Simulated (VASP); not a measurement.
PrN:

```xyz
2
Lattice="0.0000 2.5750 2.5750 2.5750 0.0000 2.5750 2.5750 2.5750 0.0000" Properties=species:S:1:pos:R:3 pbc="T T T"
Pr    2.5750    2.5750    2.5750
N     0.0000    0.0000    0.0000
```

The cell comes from a database or a generator and needn't be the stable form of this composition.

Program: VASP 6.6.1. Alike in all runs: task single point; potentials or basis VASP PAW PBE potentials, release 64 (Pr, N); cell as given; k mesh 6 × 6 × 6; cutoff (eV) 520; smearing gaussian 0.05 eV.

Task: Order these runs on this cell by their pressure, lowest first.
A. level r2SCAN; spin collinear, ferromagnetic start
B. level r2SCAN; spin off
C. level r2SCAN+U; spin collinear, ferromagnetic start; U Pr f U = 5 eV
D. level r2SCAN; spin collinear, ferromagnetic start; fixed moment (μB) 2

Result: B (-11.8 GPa), C (-8.8 GPa), D (-6.9 GPa), A (-4.0 GPa).

Caveats: the PAW data sets were made with another functional, which shifts forces and pressure a little; the magnetic or orbital state may not be the lowest (some runs); the total moment is fixed, so each spin has its own Fermi level (some runs).

Wall times with 2 atoms in the input: r2SCAN single point (3 runs), 89 s to 2.3 min each; r2SCAN+U single point, 4.3 min. They ran on one MPI rank of Intel Xeon 6975P-C (Granite Rapids). Launch command: `mpirun -np 1 vasp_std > vasp.out`. Each time covers all that its run computed. The hosts were shared with other jobs, which can slow a run.
